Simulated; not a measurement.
**KMnAs, a known structure type with other elements, at an estimated volume**

```
CELL_PARAMETERS angstrom
4.64256 0.00000 0.00000
0.00000 4.64256 0.00000
0.00000 0.00000 7.81155
ATOMIC_POSITIONS crystal
As 0.00000 0.50000 0.21300
As 0.50000 0.00000 0.78700
Mn 0.00000 0.00000 0.00000
Mn 0.50000 0.50000 0.00000
K 0.00000 0.50000 0.64000
K 0.50000 0.00000 0.36000
```

Method: PBEsol, no spin polarisation; PAW, plane waves to 420 eV, 7×7×5 Γ-centred mesh, fermi-dirac occupations (width 0.1 eV), atoms fixed.

Q: Is it stable against the elements?

A: 0.68 eV an atom against the elements' usual phases (free molecules for gases, crystals otherwise, with no correction for O₂ or N₂), so at this geometry it isn't bound against them. Relaxing would lower it.

Q: Which element gives electrons and which takes them?

A: Bader charges in e: K +0.73, Mn +0.35, As -1.08. In the mean K gives up most and As takes most.

Q: Where is the largest force?

A: The largest is on As1 (and as large on other atoms): 3.03 eV/Å, components (0.00, 0.00, -3.03). It makes 54° with the line to a nearest neighbour, Mn3 at 2.86 Å.

Q: Describe some of the short contacts.

A: As–Mn at 2.86 Å: least valence density 0.23 e/Å³ and ELF 0.32 there. Mn–Mn at 3.28 Å: least valence density 0.12 e/Å³ and ELF 0.34 there. As–K at 3.34 Å: least valence density 0.09 e/Å³ and ELF 0.07 there. These are pseudo-fields; inside the PAW spheres they differ from the all-electron ones.

Q: What does the stress say?

A: The pressure is -12.8 GPa (compression positive), so with the atoms held at these fractions the cell would first shrink; the forces are large, so a full relaxation may end otherwise. The principal stresses -14.0, -14.0, -10.6 GPa differ, so its shape would change too.

Q: Metal or insulator?

A: It is a metal, with about 13 states/eV a cell as the mean within 0.25 eV of the Fermi level, mostly Mn d (93 %).

Origin: a known structure type with other elements, at an estimated volume, so it need not be a known compound. Caveats: no spin polarisation, so a magnetic state may lie lower; atoms or cell far from equilibrium.

Cost: the run behind this (6 atoms in its input) needed 53 s of wall time on one thread (processor not recorded). The program was a development build.
